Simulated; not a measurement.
Input

```yaml
crystal:
  lattice:
    - [3.4652746441, 0.0, 0.0]
    - [-1.732637322, 3.0010158728, 0.0]
    - [0.0, 0.0, 5.5686889894]
  atoms:
    - { symbol: Ho, position: [0.3333333333, 0.6666666667, 0.25], spin: 4.21 }
    - { symbol: Ho, position: [0.6666666667, 0.3333333333, 0.75], spin: 4.21 }
hamiltonian:
  xc: r2scan
  pseudopotentials:
    kind: paw
    paw:
      Ho: "pseudopotentials/Ho.paw"
basis:
  ecutwfc: 500
  fft_grid_basis: typed
kpoints:
  mp_grid: { grid: [13, 13, 7], shift: [0, 0, 0] }
magnetization:
  spin_polarized: true
scf:
  occupations: { method: fermi_dirac, width: 0.05 }
output:
  stress: true
```

Terminal output

```
Warning: where an SCF of this run starts from atoms to list the orders of its open shells, Ho (sites 0, 1, from 0) starts with 3.52 μB on its 4f shell and 0.52 μB on its 5d shell, in the place of the 4.21 μB that the deck gives it: its open shells can hold no more by Hund's first rule. To start from spheres of the given moment, type scf.initial_density.shell_occupations: []
Engine: dft, x86_64-unknown-linux-gnu
Pseudopotentials: kind: paw
Pseudopotential: Ho, paw, valence charge 21, recommended cutoff 500 eV (meta_gga) 
Functional definition: r2SCAN
  parameter k0 = 0.174
  parameter k1 = 0.065
  parameter a1 = 4.9479
  exchange = r2scan_x(k0 = k0, k1 = k1, a1 = a1)
  correlation = r2scan_c
Crystal: 2 atoms, lattice volume = 57.911 Å³
Basis set: ecut = 500 eV, 1461 PW (Γ), exchange–correlation on 108×108×180 points (64 copies of the dense FFT grid, shifted against one another)
Bands: 31, of which v1, the nominal top of the filled ones, is band 21 counted from 1 (20 counted from 0)
Symmetry: 24 space group operations
Space group: P63/mmc (ITA 194), of the structure as read, at distance tolerance 3.9e-5 Å
Magnetic group: BNS 194.263 (UNI 1493), of the structure as read, at distance tolerance 3.9e-5 Å
k-points: 84 of 1183
Non-local potential: Ho, projectors of the file, l = 0: 3, l = 1: 2, l = 2: 2, l = 3: 3
PAW form: soft (Blöchl's): semilocal exchange-correlation on the pseudo side does not see the compensation charge
PAW frozen core: Ho, regenerated for the run's functional (the file was generated under x = pbe(κ = 0.804, μ = 0.2195149727645171), c = pbe(β = 0.06672455060314922))
PAW one-centre angular grid: Ho, 2702 points (default); XC on 160 Gauss nodes
Initial density: superposition of atomic densities (chi_scale 0.1, normalization cell)
Starting moments: Σ|m| = 8.42 μB on 2 of 2 sites
Initial wavefunctions: pseudopotential atomic-orbital guess
Functional: x = r2scan, c = r2scan; τ floored in thin density (d = 2e-4 eV/Å³)
iter 1 solved again at ethr=1.26e-3 eV; its pass at ethr=3.10e-3 eV (dr2=5.28e-1 eV) is discarded
SCF iter   1: F=—  HF=-22658.989743 eV  |F-HF|=—  |Δ(HF+E_count)|=         —  Δρ=3.59e-2 (↑8.09e-3 ↓3.59e-2)  dr2=5.26e-1  dr2_τ=1.11e-2  dr2_m=1.93e-1  M=7.652 μB ∫|m|=7.652 μB  β_m=1.00  ethr=1.26e-3  ⟨swp⟩=3.2  Hψ=29848  notcnv=0
Mixer restart at iter 1: flushing history
spin=Collinear: Kerker preconditioning applied to the charge; magnetization (m = ρ↑ − ρ↓) channel mixes plain (no charge-response kernel on spin).
...
SCF iter   1: F=—  HF=-22663.759867 eV  |F-HF|=—  |Δ(HF+E_count)|=         —  Δρ=1.06e-5 (↑1.43e-6 ↓1.06e-5)  dr2=5.20e-8  dr2_τ=3.64e-11  dr2_m=1.35e-8  M=9.134 μB ∫|m|=9.191 μB  ethr=1.24e-10  ⟨swp⟩=1.0  Hψ=67581  notcnv=0
spin=Collinear: Kerker preconditioning applied to the charge; magnetization (m = ρ↑ − ρ↓) channel mixes plain (no charge-response kernel on spin).
SCF iter   2: F=—  HF=-22663.763049 eV  |F-HF|=—  |Δ(HF+E_count)|=   3.18e-3  Δρ=8.10e-4 (↑5.47e-4 ↓8.10e-4)  dr2=7.96e-4  dr2_τ=6.26e-6  dr2_m=2.00e-5  M=9.134 μB ∫|m|=9.191 μB  ethr=2.38e-6  ⟨swp⟩=1.1  Hψ=59010  notcnv=0
SCF iter   3: F=—  HF=-22663.763808 eV  |F-HF|=—  |Δ(HF+E_count)|=   7.59e-4  Δρ=5.65e-4 (↑7.56e-5 ↓5.65e-4)  dr2=1.31e-4  dr2_τ=5.92e-7  dr2_m=4.12e-5  M=9.106 μB ∫|m|=9.163 μB  ethr=2.38e-6  ⟨swp⟩=1.0  Hψ=36143  notcnv=0
SCF iter   4: F=—  HF=-22663.763830 eV  |F-HF|=—  |Δ(HF+E_count)|=   2.20e-5  Δρ=4.63e-5 (↑1.33e-5 ↓4.63e-5)  dr2=8.18e-7  dr2_τ=1.23e-8  dr2_m=3.47e-7  M=9.111 μB ∫|m|=9.169 μB  ethr=7.84e-7  ⟨swp⟩=1.0  Hψ=25924  notcnv=0
SCF iter   5: F=-22663.763831 eV  HF=-22663.763831 eV  |F-HF|=1.10e-8  |Δ(HF+E_count)|=   1.25e-6  Δρ=3.38e-6 (↑3.38e-6 ↓2.86e-6)  dr2=1.31e-8  dr2_τ=5.78e-10  dr2_m=1.61e-9  M=9.111 μB ∫|m|=9.170 μB  ethr=2.38e-10  ⟨swp⟩=2.9  Hψ=43647  notcnv=0
SCF iter   6: F=-22663.763831 eV  HF=-22663.763831 eV  |F-HF|=1.10e-8  |Δ(HF+E_count)|=  3.64e-11  Δρ=3.38e-6 (↑3.38e-6 ↓2.86e-6)  dr2=1.31e-8  dr2_τ=5.79e-10  dr2_m=1.62e-9  M=9.111 μB ∫|m|=9.170 μB  ethr=3.11e-11  ⟨swp⟩=1.8  Hψ=46015  notcnv=0
SCF 2 converged in 6 iterations: F = -22663.763831 eV  dr2 = 1.31e-8
iter 1 solved again at ethr=3.13e-11 eV; its pass at ethr=3.10e-3 eV (dr2=1.31e-8 eV) is discarded
SCF iter   1: F=-22663.763831 eV  HF=-22663.763831 eV  |F-HF|=1.11e-8  |Δ(HF+E_count)|=         —  Δρ=3.39e-6 (↑3.39e-6 ↓2.86e-6)  dr2=1.31e-8  dr2_τ=5.80e-10  dr2_m=1.61e-9  M=9.111 μB ∫|m|=9.170 μB  β_m=1.20  ethr=3.13e-11  ⟨swp⟩=2.3  Hψ=56269  notcnv=0
spin=Collinear: Kerker preconditioning applied to the charge; magnetization (m = ρ↑ − ρ↓) channel mixes plain (no charge-response kernel on spin).
SCF iter   2: F=-22663.763831 eV  HF=-22663.763831 eV  |F-HF|=2.05e-8  |Δ(HF+E_count)|=   9.19e-9  Δρ=8.37e-6 (↑1.73e-6 ↓8.37e-6)  dr2=2.42e-8  dr2_τ=8.59e-11  dr2_m=1.05e-8  M=9.111 μB ∫|m|=9.170 μB  ethr=3.12e-11  ⟨swp⟩=5.7  Hψ=44341  notcnv=0
SCF 3 converged in 2 iterations: F = -22663.763831 eV  dr2 = 2.42e-8
Symmetry: 2 space group operations
k-points: 322 of 1183 (time reversal used)
iter 1 solved again at ethr=5.76e-11 eV; its pass at ethr=2.38e-6 eV (dr2=2.42e-8 eV) is discarded
SCF iter   1: F=-22663.763831 eV  HF=-22663.763831 eV  |F-HF|=2.05e-8  |Δ(HF+E_count)|=         —  Δρ=8.37e-6 (↑1.73e-6 ↓8.37e-6)  dr2=2.42e-8  dr2_τ=8.58e-11  dr2_m=1.05e-8  M=9.111 μB ∫|m|=9.170 μB  ethr=5.76e-11  ⟨swp⟩=1.0  Hψ=109142  notcnv=0
spin=Collinear: Kerker preconditioning applied to the charge; magnetization (m = ρ↑ − ρ↓) channel mixes plain (no charge-response kernel on spin).
SCF iter   2: F=-22663.803152 eV  HF=-22663.803145 eV  |F-HF|=6.49e-6  |Δ(HF+E_count)|=   3.93e-2  Δρ=9.74e-4 (↑9.74e-4 ↓4.27e-4)  dr2=3.02e-4  dr2_τ=1.16e-5  dr2_m=8.89e-5  M=9.121 μB ∫|m|=9.178 μB  ethr=2.38e-6  ⟨swp⟩=1.8  Hψ=125674  notcnv=0
SCF iter   3: F=-22663.873174 eV  HF=-22663.872883 eV  |F-HF|=2.92e-4  |Δ(HF+E_count)|=   6.97e-2  Δρ=6.98e-4 (↑6.98e-4 ↓6.59e-4)  dr2=1.50e-4  dr2_τ=2.65e-5  dr2_m=1.26e-4  M=9.180 μB ∫|m|=9.232 μB  ethr=2.38e-6  ⟨swp⟩=1.0  Hψ=81173  notcnv=0
SCF iter   4: F=-22663.875714 eV  HF=-22663.875689 eV  |F-HF|=2.48e-5  |Δ(HF+E_count)|=   2.81e-3  Δρ=1.45e-4 (↑1.06e-4 ↓1.45e-4)  dr2=4.85e-6  dr2_τ=5.14e-7  dr2_m=5.89e-6  M=9.193 μB ∫|m|=9.241 μB  ethr=1.12e-6  ⟨swp⟩=1.9  Hψ=73314  notcnv=0
SCF iter   5: F=-22663.876633 eV  HF=-22663.876649 eV  |F-HF|=1.70e-5  |Δ(HF+E_count)|=   9.61e-4  Δρ=8.33e-5 (↑8.33e-5 ↓5.80e-5)  dr2=2.13e-6  dr2_τ=2.26e-7  dr2_m=1.53e-6  M=9.190 μB ∫|m|=9.236 μB  ethr=3.87e-8  ⟨swp⟩=1.6  Hψ=84730  notcnv=0
SCF iter   6: F=-22663.877509 eV  HF=-22663.877522 eV  |F-HF|=1.24e-5  |Δ(HF+E_count)|=   8.72e-4  Δρ=1.19e-4 (↑8.44e-5 ↓1.19e-4)  dr2=1.52e-5  dr2_τ=5.07e-7  dr2_m=1.89e-6  M=9.180 μB ∫|m|=9.225 μB  ethr=1.00e-7  ⟨swp⟩=1.1  Hψ=81006  notcnv=0
SCF iter   7: F=-22663.877683 eV  HF=-22663.877689 eV  |F-HF|=5.78e-6  |Δ(HF+E_count)|=   1.67e-4  Δρ=1.05e-4 (↑1.99e-5 ↓1.05e-4)  dr2=6.09e-6  dr2_τ=2.89e-8  dr2_m=1.47e-6  M=9.174 μB ∫|m|=9.218 μB  ethr=6.84e-8  ⟨swp⟩=1.9  Hψ=66082  notcnv=0
```

The run was cut off at its time limit.

The f occupation was not exhaustively searched.

Time and hardware: the r2SCAN equation of state behind this (2 atoms in its input) was stopped at its time limit after 9.6 min of wall time on 4 threads (processor not recorded). The program was a development build.
